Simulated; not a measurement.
Computed with DFT PBE, scalar-relativistic, plane waves, PAW. All cells share a 420 eV cutoff and Γ-centred k meshes spaced about 0.3 Å⁻¹ or finer (0.25 for metals, 2π included). No spin polarisation.

These are static total energies at zero pressure.

Compare these two cells of ZrTa3Ge4, each relaxed at this level.

A.

```xyz
8
Lattice="5.1143 0.0000 0.0000 0.0000 4.2677 0.0000 -0.0885 0.0000 6.3885" Properties=species:S:1:pos:R:3 pbc="T T T"
Zr    0.7580    0.0000    1.1643
Ta    1.7159    0.0000    4.3629
Ta    3.3024    2.1338    2.0365
Ta    4.2814    2.1338    5.2134
Ge    3.3603    0.0000    0.2592
Ge    1.6834    2.1338    6.0332
Ge    0.7880    2.1338    2.9674
Ge    4.2140    0.0000    3.5171
```

B.

```xyz
8
Lattice="3.6536 2.1094 3.0491 -3.6536 2.1094 3.0491 0.0000 -4.2188 3.0491" Properties=species:S:1:pos:R:3 pbc="T T T"
Zr    0.0000    0.0000    5.8817
Ta    2.6641    0.6248    4.1293
Ta   -0.7909   -2.6196    4.1293
Ta   -1.8732    1.9948    4.1293
Ge    0.0000    0.0000    3.1744
Ge   -2.5328   -0.6452    5.0482
Ge    0.7076    2.5161    5.0482
Ge    1.8252   -1.8708    5.0482
```

Question: Which would you expect to be lower, and how large is the difference?

Answer: B is lower, by 113 meV/atom. A has space group Pm (No. 6), 17.4 Å³/atom and no gap on its mesh; B has space group R3 (No. 146), 17.6 Å³/atom and no gap. Counting Ge atoms around Ta and Zr (those within 1.25 times the shortest such distance or 1.15 times the sum of covalent radii, 1.27 where that leaves under three), A and B both have Zr 7, Ta 7. Both come from trial cells of a structure search.

These runs have no spin–orbit coupling, which can matter for Ta. Trial moments fell under 0.15 μB along the way in Pm and R3; another start might hold them. Cells relaxed within their symmetry can be saddle points.

Wall times, where recorded: PBE single point (2 runs, 8 atoms), 29 s to 1.9 min each on one thread; PBE cell relaxation (2 runs, 8 atoms), 3.3 to 15 min each on one thread; PBE phonon run, 9.7 min on 3 threads. They ran on Intel Xeon Platinum 8259CL (Skylake/Cascade Lake). Launch command of the longest: `dft run input.yaml --threads 1 --pin off --max-ram 2560MiB --backend cpu --events-out ev --progress --plain --runs-dir out`. This isn't a like-for-like benchmark. The hosts were shared, so the times are rough. The program was a development build.
